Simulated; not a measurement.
# Mo started on a Sr site in rocksalt SrO, 64 atoms, charge +2

All numbers come from an electronic-structure code (PAW, plane waves, no spin–orbit coupling) at the single k point (¼, ¼, ¼) without its symmetry partners. The atoms were relaxed with PBEsol in a fixed cell; other functionals are single points on those atoms unless said otherwise. The valence top and gap of the host come from its small cell on a dense mesh, with the band extrema sought between the mesh points, lined up by the mean potential, PBEsol gap 3.20 eV, HSE06 gap 4.79 eV, r²SCAN gap 3.79 eV. The charge correction uses an assumed dielectric constant of 14.5.

Relaxed structure:

```yaml
crystal:
  lattice:
    - [10.24549, 0.00000, 0.00000]
    - [0.00000, 10.24549, 0.00000]
    - [0.00000, 0.00000, 10.24549]
  atoms:
    - { symbol: O, position: [0.25158, 0.00001, 0.99984] }
    - { symbol: O, position: [0.25674, 0.00010, 0.49983] }
    - { symbol: O, position: [0.25501, 0.50001, 0.99983] }
    - { symbol: O, position: [0.29649, 0.50017, 0.49990] }
    - { symbol: O, position: [0.74825, 0.00000, 0.99985] }
    - { symbol: O, position: [0.74307, 0.99996, 0.49985] }
    - { symbol: O, position: [0.74483, 0.50000, 0.99988] }
    - { symbol: O, position: [0.70300, 0.50011, 0.50004] }
    - { symbol: O, position: [0.99992, 0.25166, 0.99984] }
    - { symbol: O, position: [0.99997, 0.25684, 0.49983] }
    - { symbol: O, position: [0.99990, 0.74835, 0.99984] }
    - { symbol: O, position: [0.99984, 0.74318, 0.49984] }
    - { symbol: O, position: [0.49992, 0.25511, 0.99983] }
    - { symbol: O, position: [0.49987, 0.29716, 0.49988] }
    - { symbol: O, position: [0.49992, 0.74489, 0.99988] }
    - { symbol: O, position: [0.49983, 0.70363, 0.50003] }
    - { symbol: O, position: [0.99992, 0.00001, 0.25210] }
    - { symbol: O, position: [0.99991, 0.00002, 0.74756] }
    - { symbol: O, position: [0.99991, 0.50001, 0.25677] }
    - { symbol: O, position: [0.99992, 0.50002, 0.74297] }
    - { symbol: O, position: [0.49992, 0.99999, 0.25679] }
    - { symbol: O, position: [0.49993, 0.00002, 0.74297] }
    - { symbol: O, position: [0.49984, 0.49998, 0.28174] }
    - { symbol: O, position: [0.49995, 0.50009, 0.71950] }
    - { symbol: O, position: [0.25156, 0.25168, 0.25236] }
    - { symbol: O, position: [0.25156, 0.25166, 0.74726] }
    - { symbol: O, position: [0.25157, 0.74833, 0.25236] }
    - { symbol: O, position: [0.25153, 0.74840, 0.74728] }
    - { symbol: O, position: [0.74820, 0.25170, 0.25242] }
    - { symbol: O, position: [0.74828, 0.25167, 0.74726] }
    - { symbol: O, position: [0.74825, 0.74833, 0.25241] }
    - { symbol: O, position: [0.74831, 0.74839, 0.74733] }
    - { symbol: Sr, position: [0.99990, 0.00001, 0.99983] }
    - { symbol: Sr, position: [0.99992, 0.00003, 0.49985] }
    - { symbol: Sr, position: [0.99992, 0.49999, 0.99989] }
    - { symbol: Sr, position: [0.00033, 0.49999, 0.49986] }
    - { symbol: Sr, position: [0.49992, 0.99999, 0.99987] }
    - { symbol: Sr, position: [0.49993, 0.99911, 0.49987] }
    - { symbol: Sr, position: [0.49992, 0.49997, 0.99876] }
    - { symbol: Sr, position: [0.24936, 0.24943, 0.99983] }
    - { symbol: Sr, position: [0.25142, 0.25135, 0.49979] }
    - { symbol: Sr, position: [0.24936, 0.75059, 0.99984] }
    - { symbol: Sr, position: [0.25124, 0.74861, 0.49983] }
    - { symbol: Sr, position: [0.75048, 0.24944, 0.99986] }
    - { symbol: Sr, position: [0.74845, 0.25144, 0.49983] }
    - { symbol: Sr, position: [0.75051, 0.75060, 0.99984] }
    - { symbol: Sr, position: [0.74862, 0.74851, 0.49988] }
    - { symbol: Sr, position: [0.24976, 0.99999, 0.24897] }
    - { symbol: Sr, position: [0.24977, 0.00001, 0.75069] }
    - { symbol: Sr, position: [0.25352, 0.50000, 0.25049] }
    - { symbol: Sr, position: [0.25327, 0.50000, 0.74908] }
    - { symbol: Sr, position: [0.75004, 0.99999, 0.24903] }
    - { symbol: Sr, position: [0.75010, 0.00003, 0.75069] }
    - { symbol: Sr, position: [0.74635, 0.50001, 0.25057] }
    - { symbol: Sr, position: [0.74665, 0.50002, 0.74905] }
    - { symbol: Sr, position: [0.99992, 0.24984, 0.24901] }
    - { symbol: Sr, position: [0.99993, 0.24983, 0.75067] }
    - { symbol: Sr, position: [0.99989, 0.75017, 0.24900] }
    - { symbol: Sr, position: [0.99993, 0.75023, 0.75072] }
    - { symbol: Sr, position: [0.49989, 0.25358, 0.25058] }
    - { symbol: Sr, position: [0.49991, 0.25333, 0.74900] }
    - { symbol: Sr, position: [0.49991, 0.74631, 0.25050] }
    - { symbol: Sr, position: [0.49995, 0.74657, 0.74910] }
    - { symbol: Mo, position: [0.49988, 0.50010, 0.49997] }
```

Chemical potentials μ are those of reference phases of the elements at zero temperature by the same functional (the usual solids, diamond for C, grey Sn, and the molecules H2, N2, O2, F2, Cl2, Br2 and S8).

```csv
functional,E(defect) − E(host) − Σ nμ + q·E_VBM (eV),monopole (eV),alignment (eV),formation energy at E_F = VBM (eV),moment (μB),"wall time, shared host"
PBEsol,0.27,0.55,0.34,1.16,2.0,17 s on NVIDIA GB200 (relaxation)
HSE06,-2.29,0.55,0.34,-1.40,2.0,29 s on NVIDIA GB200
r²SCAN,-0.55,0.55,0.34,0.34,2.0,8.6 s on NVIDIA GB200
```

Problem. How does the monopole term follow by hand for this cubic cell?

Solution. q²·α·e²/(4πε₀)/(2εL) with the Madelung constant α = 2.837 and e²/4πε₀ = 14.40 eV·Å: 4 × 2.837 × 14.40 / (2 × 14.5 × 10.245) = 0.55 eV.

HSE06 one-electron levels near the gap (the ten most localised at most), from the host's valence top, not corrected for the charge's images:

| level (eV) | spin | filling | atoms sharing it | element of the atom with most weight |
| --- | --- | --- | --- | --- |
| -0.27 | down | 1.00 | 10.7 | O |
| -0.27 | up | 1.00 | 11.0 | O |
| -0.26 | down | 1.00 | 16.3 | O |
| -0.26 | up | 1.00 | 16.9 | O |
| 1.63 | up | 1.00 | 2.7 | Mo |
| 1.63 | up | 1.00 | 2.7 | Mo |
| 3.82 | up | 0.00 | 2.5 | Mo |
| 4.56 | down | 0.00 | 3.2 | Mo |
| 4.91 | down | 0.00 | 8.4 | Mo |
| 4.92 | down | 0.00 | 8.1 | Mo |

r²SCAN one-electron levels near the gap (the ten most localised at most), from the host's valence top, not corrected for the charge's images:

```
level (eV)  spin  filling  atoms sharing it  element of the atom with most weight
     -0.25    up     1.00              10.4                                     O
     -0.24  down     1.00              10.2                                     O
     -0.24  down     1.00              16.7                                     O
     -0.24    up     1.00              17.2                                     O
      1.78    up     1.00               2.6                                    Mo
      1.78    up     1.00               2.6                                    Mo
      2.62    up     0.00               2.4                                    Mo
      3.41  down     0.00               2.7                                    Mo
      3.85  down     0.00               6.0                                    Mo
      3.85  down     0.00               6.2                                    Mo
```

All elements are taken at their own reference at once; growth conditions shift these energies, within the limits that competing phases set.

One k point and a cell of this size can leave errors of several tenths of an eV in such numbers.
